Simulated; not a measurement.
Method: DFT PBE, scalar-relativistic, plane waves, PAW. Settings: cutoff 420 eV, Γ-centred meshes spaced at most about 0.3 Å⁻¹, and about 0.25 Å⁻¹ or finer for metals (2π included), Gaussian smearing. No spin polarisation.

All energies are static (0 K, no zero-point motion).

Two relaxed structures of Ba2HgW2:

A.

Space group P-6m2 (No. 187). a = 4.304 Å, b = 4.304 Å, c = 10.514 Å, α = 90.00°, β = 90.00°, γ = 120.00°
```csv
atom,site,symmetry,x,y,z
Ba,2h,3m.,0.3333,0.6667,0.2549
Hg,1a,-6m2,0.0000,0.0000,0.0000
W,1b,-6m2,0.0000,0.0000,0.5000
W,1f,-6m2,0.6667,0.3333,0.5000
```

B.

Space group I4/mmm (No. 139). a = 3.693 Å, b = 3.693 Å, c = 21.996 Å, α = 90.00°, β = 90.00°, γ = 90.00°
| atom | site | symmetry | x | y | z |
| --- | --- | --- | --- | --- | --- |
| Ba | 4e | 4mm | 0.0000 | 0.0000 | 0.3868 |
| Hg | 2a | 4/mmm | 0.0000 | 0.0000 | 0.0000 |
| W | 4d | -4m2 | 0.5000 | 0.0000 | 0.2500 |

Task: Which form is favoured at zero pressure, and by what margin per atom?

Result: A is lower, by 87 meV/atom. A has space group P-6m2 (No. 187), 33.7 Å³/atom and no gap on its mesh; B has space group I4/mmm (No. 139), 30.0 Å³/atom and no gap. Counting all near atoms (those within 1.25 times the shortest distance at each site; a plus sign parts nearer from farther groups), A has Ba 9+6, Hg 6+6, W 3 and B has Ba 12, Hg 12, W 4. The lower one is the more open, so pressure narrows the difference. Even the lower one lies +0.51 eV/atom against the reference forms of the elements (uncorrected), so neither is stable at this level. In A, Ba has 6 W at 3.58 Å, 3 Hg at 3.65 Å and 6 Ba at 4.30 Å; Hg has 6 Ba at 3.65 Å and 6 Hg at 4.30 Å; W on its first site is surrounded by 3 W at 2.49 Å and 6 Ba at 3.58 Å; 1 more site not described. In B, Ba is surrounded by 4 W at 3.53 Å, 4 Hg at 3.61 Å and 4 Ba at 3.69 Å; Hg is surrounded by 8 Ba at 3.61 Å and 4 Hg at 3.69 Å; around W lie 4 W at 2.61 Å and 4 Ba at 3.53 Å. Both come from invented guesses. The lowest form computed isn't among them: it has space group I4/mmm (No. 139), 27.9 Å³/atom and lies 69 meV/atom below the best shown.

Spin–orbit coupling, which can matter for Hg and W, is left out. Cells relaxed within their symmetry can be saddle points. Some types were kept out of the candidates beforehand, so the set may lack a known form.
